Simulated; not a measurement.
Computed with DFT PBE, scalar-relativistic, plane waves, PAW. Settings: cutoff 420 eV, Γ-centred meshes spaced at most about 0.3 Å⁻¹, and about 0.25 Å⁻¹ or finer for metals (2π included), Gaussian smearing. No spin polarisation.

These are static total energies at zero pressure.

Question: Which of these relaxed structures of SiSn₅ is the lowest in energy?
A.

```cif
data_structure
_symmetry_space_group_name_H-M 'P-3m1'
_symmetry_Int_Tables_number 164
_cell_length_a 4.5684
_cell_length_b 4.5684
_cell_length_c 22.5031
_cell_angle_alpha 90.000
_cell_angle_beta 90.000
_cell_angle_gamma 120.000
_cell_volume 406.72
loop_
_atom_site_label
_atom_site_type_symbol
_atom_site_symmetry_multiplicity
_atom_site_Wyckoff_symbol
_atom_site_fract_x
_atom_site_fract_y
_atom_site_fract_z
_atom_site_occupancy
Si1 Si 2 d 0.33333 0.66667 0.01278 1
Sn1 Sn 2 d 0.33333 0.66667 0.12988 1
Sn2 Sn 2 c 0.00000 0.00000 0.82402 1
Sn3 Sn 2 c 0.00000 0.00000 0.69678 1
Sn4 Sn 2 d 0.66667 0.33333 0.34947 1
Sn5 Sn 2 d 0.66667 0.33333 0.47686 1
```

B.

```cif
data_structure
_symmetry_space_group_name_H-M 'P6/mmm'
_symmetry_Int_Tables_number 191
_cell_length_a 5.4994
_cell_length_b 5.4994
_cell_length_c 6.0529
_cell_angle_alpha 90.000
_cell_angle_beta 90.000
_cell_angle_gamma 120.000
_cell_volume 158.53
loop_
_atom_site_label
_atom_site_type_symbol
_atom_site_symmetry_multiplicity
_atom_site_Wyckoff_symbol
_atom_site_fract_x
_atom_site_fract_y
_atom_site_fract_z
_atom_site_occupancy
Si1 Si 1 a 0.00000 0.00000 0.00000 1
Sn1 Sn 2 c 0.33333 0.66667 0.00000 1
Sn2 Sn 2 d 0.33333 0.66667 0.50000 1
Sn3 Sn 1 b 0.00000 0.00000 0.50000 1
```

Answer: A. The other, B, lies 57 meV/atom higher. Forms: A P-3m1; B P6/mmm. Counting Sn atoms around Si (those within 1.25 times the shortest such distance or 1.15 times the sum of covalent radii; the shortest distance is added where it is long for a bond): A has Si 1; B has Si 8 from 3.0 Å. Both come from invented guesses. Even the lowest of the cells shown lies +0.12 eV/atom against the elements.

Cells relaxed within their symmetry can be saddle points. Some types were kept out of the candidates beforehand, so the set may lack a known form.
